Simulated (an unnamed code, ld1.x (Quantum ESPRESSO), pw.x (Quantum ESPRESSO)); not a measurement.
## From atom to crystal: TM potential for phosphorus (P)

ld1.x (Quantum ESPRESSO) 7.5 input, shortened:

```
&input
   title='P', zed=15., rel=1, dft='PBE', iswitch=3,
   config='[Ne] 3s2 3p2'
 /
 &inputp
   pseudotype=2, tm=.true., lloc=-2, rcloc=1.30,
   nlcc=.true., rcore=1.55
 /
2
3S  1  0   2.00   0.00  1.55  1.55  0.0
3P  2  1   2.00   0.00  1.80  1.80  0.0
 &test
   configts(1)='3s2 3p2'
 /
```

Atomic tests: cutoffs needed: 21 Ry and 50 Ry (the cutoffs (Ry, on a coarse ladder) from which the occupation-weighted sum of valence levels, in a spherical-Bessel basis at the reference potential, stays within 10 and 1 mRy of its value at 400 Ry); ghost test: no extra level below or beside the all-electron valence levels (s, p, d, f tested) (spherical-Bessel basis up to 400 Ry, 20 bohr box); largest excitation error: +140 meV (all-electron minus pseudo) for 3s1 3p0, out of 7 test configurations.

Crystal test: fcc P in pw.x 7.5, no spin, 14³ k-points, Fermi–Dirac smearing 0.01 Ry, cutoffs 60/240 Ry. The reference is all-electron LAPW (unnamed code) with the same functional, mesh and smearing; V0 and B0 come from Birch–Murnaghan fits to the pressures at five volumes. Errors are pseudo minus all-electron; Δ is the rms difference of the E(V) curves that follow from these fits, minima aligned, over ±6 % about the mean V0. Mesh and smearing are coarse, so the numbers serve the comparison and aren't converged zero-temperature values; the lattice is a test structure that the element need not adopt.

```json
{"V (Å³/atom)": "14.029", "P all-electron (GPa)": "3.66", "P pseudo (GPa)": "9.92"}
{"V (Å³/atom)": "14.398", "P all-electron (GPa)": "1.11", "P pseudo (GPa)": "6.81"}
{"V (Å³/atom)": "14.767", "P all-electron (GPa)": "-1.13", "P pseudo (GPa)": "4.05"}
{"V (Å³/atom)": "15.136", "P all-electron (GPa)": "-3.12", "P pseudo (GPa)": "1.59"}
{"V (Å³/atom)": "15.505", "P all-electron (GPa)": "-4.89", "P pseudo (GPa)": "-0.61"}
```

All-electron: a0 = 3.878 Å (V0 = 14.58 Å³/atom), B0 = 88.9 GPa.

Pseudopotential: mean pressure error (GPa): +5.23; a0 (Å): 3.949; a0 error (%): +1.85; B0 error (%): +0.8; Δ (meV/atom): 16.1. This is a poor potential for the solid.

**Question.** At the middle volume, how do free energy and pressure move when the wave cutoff is lowered (ecutrho kept at four times it)?

**Answer.**

```json
{"cutoff (Ry)": "27", "shift of F (meV/atom)": "+97.2", "shift of P (GPa)": "-0.60"}
{"cutoff (Ry)": "36", "shift of F (meV/atom)": "+51.5", "shift of P (GPa)": "-1.52"}
{"cutoff (Ry)": "48", "shift of F (meV/atom)": "+6.7", "shift of P (GPa)": "-0.56"}
```

The run at the middle volume (104 k-points, 7 iterations) took about 7.6 s on one core of a shared host (Intel(R) Xeon(R) Platinum 8488C, 96 threads, 744 GiB, load 73).
